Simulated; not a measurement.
This log comes from an electronic-structure code, run on ZrTi3O8 on the sites of tetragonal HfO2 (relaxed group Pmm2) (no longer in that coordination). The cell was relaxed beforehand with PBEsol.

The cell:
```cif
data_structure
_symmetry_space_group_name_H-M 'P 1'
_symmetry_Int_Tables_number 1
_cell_length_a 3.6997
_cell_length_b 6.3027
_cell_length_c 5.5593
_cell_angle_alpha 90.000
_cell_angle_beta 90.000
_cell_angle_gamma 90.000
_cell_volume 129.63
loop_
_atom_site_label
_atom_site_type_symbol
_atom_site_fract_x
_atom_site_fract_y
_atom_site_fract_z
_atom_site_occupancy
Zr1 Zr 0.50000 0.00000 0.52194 1
Ti1 Ti 0.00000 0.74939 0.95729 1
O1 O 0.50000 0.72218 0.35791 1
O2 O 0.00000 0.00000 0.14453 1
O3 O 0.00000 0.00000 0.67787 1
O4 O 0.50000 0.75200 0.83909 1
Ti2 Ti 0.50000 0.50000 0.55979 1
Ti3 Ti 0.00000 0.25061 0.95729 1
O5 O 0.50000 0.27782 0.35791 1
O6 O 0.00000 0.50000 0.11692 1
O7 O 0.00000 0.50000 0.67036 1
O8 O 0.50000 0.24800 0.83909 1
```

Main lines of the log:
```
Pseudopotential: Zr, paw, valence charge 12, recommended cutoff 420 eV
Pseudopotential: Ti, paw, valence charge 12, recommended cutoff 420 eV
Pseudopotential: O, paw, valence charge 6, recommended cutoff 420 eV
Crystal: 12 atoms, lattice volume = 129.632 Å³
Basis set: ecut = 420 eV, 2555 PW (Γ)
Bands: 60, of which v1, the nominal top of the filled ones, is band 48 counted from 1 (47 counted from 0)
Symmetry: 4 space group operations
k-points: 52 of 96 (irreducible under 1 space group operation, time reversal used)
preconditioner: auto → Resta (q_TF=auto, 2.595 Å⁻¹)  ε∞=6.5  [insulator: Δε(μ)=2.626 eV  ℏωp=27.3 eV]
SCF converged after 14 iterations
Free energy (F): -16054.146428 eV
Fermi energy:    8.892923 eV
--- Phonons (Γ-DFPT): 27 representative perturbations + reference ---
  Γ frequencies (cm⁻¹): 0.00 0.00 0.00 86.48 90.25 115.55 136.08 172.74 174.38 176.20 189.86 238.95 240.62 243.81 263.24 271.66 285.60 332.02 332.09 376.45 403.89 412.23 447.04 455.56 470.94 497.25 506.96 543.67 566.94 582.92 591.69 613.88 662.10 677.10 739.28 779.08
  ε∞ (high-frequency dielectric tensor):
        6.199792     0.000000     0.000000
        0.000000     7.685468     0.000000
        0.000000     0.000000     4.911604
  ε⁰ (static dielectric tensor: ions relaxed, cell fixed):
       55.630088     0.000000     0.000000
        0.000000    85.942351     0.000000
        0.000000     0.000000    11.086876
  ε⁰ − ε∞ (ionic part):
       49.430296     0.000000     0.000000
        0.000000    78.256884     0.000000
        0.000000     0.000000     6.175273
  Born effective charges Z* (e; rows j = field, columns β = displacement):
    site 0:
         5.18434    0.00000    0.00000
         0.00000    7.12123    0.00000
         0.00000    0.00000    4.13418
    site 1:
         5.85212    0.00000    0.00000
         0.00000    7.48651   -0.12900
         0.00000    0.27845    3.67122
    site 2:
        -1.20006    0.00000    0.00000
         0.00000   -4.81642    0.46439
         0.00000    0.43225   -2.17434
    site 3:
        -1.41684    0.00000    0.00000
         0.00000   -5.23104    0.00000
         0.00000    0.00000   -2.41236
    site 4:
        -3.83184    0.00000    0.00000
         0.00000   -2.23226    0.00000
         0.00000    0.00000   -1.87384
    site 5:
        -4.58609    0.00000    0.00000
         0.00000   -1.90579    0.05334
         0.00000   -0.11183   -1.78551
    site 6:
         5.29895    0.00000    0.00000
         0.00000    6.15864    0.00000
         0.00000    0.00000    3.93026
    site 7:
         5.85212    0.00000    0.00000
         0.00000    7.48651    0.12900
         0.00000   -0.27845    3.67122
    site 8:
        -1.20006    0.00000    0.00000
         0.00000   -4.81642   -0.46439
         0.00000   -0.43225   -2.17434
    site 9:
        -0.97376    0.00000    0.00000
         0.00000   -5.48331    0.00000
         0.00000    0.00000   -1.51272
    site 10:
        -4.39278    0.00000    0.00000
         0.00000   -1.86185    0.00000
         0.00000    0.00000   -1.68825
    site 11:
        -4.58609    0.00000    0.00000
         0.00000   -1.90579   -0.05334
         0.00000    0.11183   -1.78551
  ε∞ is read to err by 3.1e-2, Z* by 3.1e-2 e
  optical modes at Γ without the LO–TO term, one row a degenerate level:
      ω (cm⁻¹)  modes    IR ((D/Å)²/amu)
         86.48      1             8.4277
         90.25      1            17.6736
        115.55      1             0.0000
        136.08      1            17.7145
        172.74      1             1.4066
        174.38      1            48.8951
        176.20      1             0.5608
        189.86      1             3.8458
        238.95      1             0.0008
        240.62      1             0.0000
        243.81      1             4.9451
        263.24      1             0.0883
        271.66      1             1.8095
        285.60      1             0.0539
        332.02      1             0.0423
        332.09      1             5.2816
        376.45      1             1.6771
        403.89      1           134.1677
        412.23      1             2.0201
        447.04      1            60.6246
        455.56      1           137.8270
        470.94      1             0.0166
        497.25      1             0.0000
        506.96      1             0.0101
        543.67      1            17.5051
        566.94      1             0.0048
        582.92      1             0.0036
        591.69      1             2.5868
        613.88      1             6.7573
        662.10      1             3.4502
        677.10      1             0.0109
        739.28      1            18.9615
        779.08      1             2.3082
  optical modes at Γ + LO–TO along q̂ = [1.0000, 0.0000, 0.0000]:
      ω (cm⁻¹)  modes    IR ((D/Å)²/amu)
         90.25      1            17.6736
         99.67      1             0.0863
        115.55      1             0.0000
        172.63      1             0.2702
        172.74      1             1.4066
        174.38      1            48.8951
        186.52      1             1.1046
        189.86      1             3.8458
        238.95      1             0.0008
        240.62      1             0.0000
        243.81      1             4.9451
        263.24      1             0.0883
        273.73      1             0.0977
        285.60      1             0.0539
        332.02      1             0.0423
        335.02      1             0.0988
        376.45      1             1.6771
        412.23      1             2.0201
        447.04      1            60.6246
        455.56      1           137.8270
        470.94      1             0.0166
        497.25      1             0.0000
        506.96      1             0.0101
        543.67      1            17.5051
        566.94      1             0.0048
        582.91      1             0.0024
        591.69      1             2.5868
        613.88      1             6.7573
        650.50      1             8.2965
        677.10      1             0.0109
        739.28      1            18.9615
        779.08      1             2.3082
        782.75      1           161.4591
  optical modes at Γ + LO–TO along q̂ = [0.0000, 1.0000, 0.0000]:
      ω (cm⁻¹)  modes    IR ((D/Å)²/amu)
         86.48      1             8.4277
        110.84      1             0.1830
        115.55      1             0.0000
        136.08      1            17.7145
        172.74      1             1.4066
        176.20      1             0.5608
        188.66      1             0.0107
        234.10      1             0.6468
        238.95      1             0.0008
        240.62      1             0.0000
        263.24      1             0.0883
        271.66      1             1.8095
        276.78      1             3.8310
        285.99      1             0.1964
        332.02      1             0.0423
        332.09      1             5.2816
        377.50      1             0.0808
        403.89      1           134.1677
        412.23      1             2.0201
        447.04      1            60.6246
        470.94      1             0.0000
        497.25      1             0.0000
        506.96      1             0.0101
        532.82      1             1.4131
        566.94      1             0.0048
        582.92      1             0.0036
        591.69      1             2.5868
        606.57      1             2.3005
        662.10      1             3.4502
        677.10      1             0.0109
        700.25      1            24.0199
        779.08      1             2.3082
        889.22      1           225.4759
  optical modes at Γ + LO–TO along q̂ = [0.0000, 0.0000, 1.0000]:
      ω (cm⁻¹)  modes    IR ((D/Å)²/amu)
         86.48      1             8.4277
         90.25      1            17.6736
        115.55      1             0.0000
        136.08      1            17.7145
        174.38      1            48.8951
        176.20      1             0.5608
        178.55      1             0.2620
        189.86      1             3.8458
        238.95      1             0.0001
        240.62      1             0.0000
        243.81      1             4.9451
        263.46      1             0.0135
        271.66      1             1.8095
        285.60      1             0.0539
        332.09      1             5.2816
        332.09      1             0.0037
        376.45      1             1.6771
        403.89      1           134.1677
        413.26      1             0.0307
        455.56      1           137.8270
        470.94      1             0.0166
        497.25      1             0.0000
        506.95      1             0.0016
        543.67      1            17.5051
        566.90      1             0.0294
        578.06      1             6.5082
        582.92      1             0.0036
        613.88      1             6.7573
        653.77      1            51.5857
        662.10      1             3.4502
        677.28      1             0.4681
        739.28      1            18.9615
        789.68      1            10.2006
```

**Question.** Which of these blocks stood in the input: relax, gw, phonons, dielectric, magnetization (spin_orbit)?

**Answer.** phonons. Frequencies at Γ with ε∞ and Born charges come from phonons by dfpt with dielectric on.

**Question.** Which k mesh was typed?

**Answer.** 6×4×4, Γ-centred. This is one of several that fit.

**Question.** How were the bands filled?

**Answer.** Fixed occupations.

**Question.** Which functional?

**Answer.** PBEsol. There is no exchange loop, so no exact exchange. The lines shown narrow the functional down without fixing it; this is the one that was run.

It took 49 s on 1 × NVIDIA H100 80GB HBM3 with 2 threads of AMD EPYC 7R13 Processor (Zen 3), on a shared host, load about 1.6 per core; peak host memory 3.3 GiB.

The structure was generated, not taken from experiment, and needn't be the ground state; spin polarisation is off.

For a response run the program warns that the ground state's bands aren't all converged, so ε∞ carries an extra error.
